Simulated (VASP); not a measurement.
## AlP in VASP 6.6.1, single-point calculation

INCAR

```
NSW = 0
ISIF = 2
SIGMA = 0.02
GGA = PE
LREAL = .FALSE.
NBANDS = 11
EDIFF = 1E-7
NELM = 62
LASPH = .TRUE.
ISMEAR = -1
IBRION = -1
LCHARG = .FALSE.
ENCUT = 520
PREC = Accurate
LWAVE = .FALSE.
```

KPOINTS

```
KPOINTS created by Atomic Simulation Environment
0
Gamma
1 1 1
0 0 0
```

POSCAR

```
Al P
 1.0000000000000000
     0.0242094445000000    2.7396351161000001    2.7396351161000001
     2.7396351161000001    0.0242094445000000    2.7396351161000001
     2.7396351161000001    2.7396351161000001    0.0242094445000000
 Al  P
   1   1
Cartesian
  0.0035792408960204  0.0035792408960204  0.0035792408960204
  1.3722906782789797  1.3722906782789797  1.3722906782789799
```

The recommended PBE PAW datasets give the neutral cell 8 valence electrons.

Command

```
mpirun -np 1 vasp_std
```

Q: How does this run end, and what does it give?

A: It converged. Results: gap between bands v and c on the k mesh 3.13 eV; least direct gap on the k mesh 3.13 eV; pressure 32.0 GPa; largest force 0.07 eV/Å. Band v is the last that the valence electrons fill when counted band by band, and c is the next.

OSZICAR

```
N       E                     dE             d eps       ncg     rms          rms(c)
DAV:   1     0.289720794626E+02    0.28972E+02   -0.29817E+03    22   0.512E+02
DAV:   2     0.228864511781E+01   -0.26683E+02   -0.23871E+02    22   0.864E+01
DAV:   3     0.770280521112E+00   -0.15184E+01   -0.15097E+01    28   0.207E+01
DAV:   4     0.755422085174E+00   -0.14858E-01   -0.14852E-01    22   0.251E+00
DAV:   5     0.755264981826E+00   -0.15710E-03   -0.15710E-03    25   0.295E-01    0.786E+00
DAV:   6     0.283804767906E+01    0.20828E+01   -0.50639E+00    22   0.797E+00    0.589E+00
DAV:   7     0.303226443150E+01    0.19422E+00   -0.13606E+00    22   0.454E+00    0.397E+00
DAV:   8     0.297651352386E+01   -0.55751E-01   -0.16197E-01    22   0.210E+00    0.376E-01
DAV:   9     0.297525481857E+01   -0.12587E-02   -0.79396E-03    22   0.427E-01    0.185E-01
DAV:  10     0.297395133276E+01   -0.13035E-02   -0.61200E-04    22   0.164E-01    0.709E-02
DAV:  11     0.297338981406E+01   -0.56152E-03   -0.51147E-04    22   0.151E-01    0.283E-02
DAV:  12     0.297338022927E+01   -0.95848E-05   -0.13501E-05    22   0.217E-02    0.149E-02
DAV:  13     0.297337913512E+01   -0.10942E-05   -0.79234E-07    22   0.469E-03    0.865E-03
DAV:  14     0.297337882743E+01   -0.30769E-06   -0.38377E-07    22   0.341E-03    0.105E-03
DAV:  15     0.297337874261E+01   -0.84815E-07   -0.30585E-08    22   0.108E-03
   1 F= 0.29733787E+01 E0= 0.29733787E+01  d E =-.603366E-11
```

These settings aren't sound, so the numbers aren't properties of the crystal.

The fault: one k point for a small cell.

On sound settings PBE gives a gap of 1.53 eV on its mesh and a pressure of 2.4 GPa for the intended cell. This run's energy (σ→0) differs from it by 6670 meV an atom.

Run time: the VASP run behind this (2 atoms in its input) took 3.5 s (wall time) on one MPI rank of Intel Xeon Platinum 8488C. The host was shared with other jobs.
